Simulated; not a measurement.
# Review of an SCF result for CoS

CoS is taken as an unrelaxed test cell, picked because its SCF is hard, 4 atoms in the cell.

These are results of DFT, r2SCAN, PAW (an earlier, harder data set), plane waves, scalar-relativistic, not measurements.

```yaml
crystal:
  lattice:
    - [3.47953, 0.0, 0.0]
    - [-1.73977, 3.03119, 0.0]
    - [0.0, 0.0, 5.64873]
  atoms:
    - { symbol: Co, position: [0.0, 0.0, 0.0], spin: 3.11 }
    - { symbol: Co, position: [0.0, 0.0, 0.5], spin: -3.11 }
    - { symbol: S, position: [0.333333, 0.666667, 0.25] }
    - { symbol: S, position: [0.666667, 0.333333, 0.75] }
kpoints:
  mp_grid: { grid: [4, 3, 2] }
hamiltonian:
  xc: r2scan
  pseudopotentials: { kind: paw }
magnetization:
  spin_polarized: true
scf:
  lower_state_search: "off"
  occupations: { method: fermi_dirac, width: "0.1 eV" }
  mixing: { algorithm: broyden, negative_modes: turned }
```

Settings in force: cutoff 1400 eV, smearing width 0.1 eV; Broyden mixing, scf.mixing.negative_modes set to turned, plain SCF.

The run converged after 72 iterations in all: antiferromagnetic, site moments Co1 2.31, Co2 -2.26 μB, total 0.03 μB per cell.

The mesh is coarse, so energy differences (and at times their sign) aren't converged.

Site moments are taken inside atomic spheres and don't add up to the total.

Question: The run converged. Is this the lowest state of the cell, and if not, what lies lower and how is it reached?

Answer: That can't be told from these runs. It is the lowest of 2 states reached by 2 converged runs, and the next lies 8.7 meV/atom higher (antiferromagnetic, site moments Co1 2.30, Co2 -2.30 μB, total 0.00 μB per cell (the moments match the lowest state's, so the two differ in another way, such as which orbitals are filled)). That doesn't prove a ground state. Only collinear orders within this cell were tried; the true ground state may need a larger cell. No run was started with parallel moments, and none ended so: a ferromagnetic state, which may lie lower, is missing here. No run without spin polarisation was made.

Timing: of two timed runs behind this (r2SCAN single point; inputs of 4 atoms), the shorter needed 24 s of wall time and the longer 51 s, on 4 threads (processor not recorded). The program was a development build.
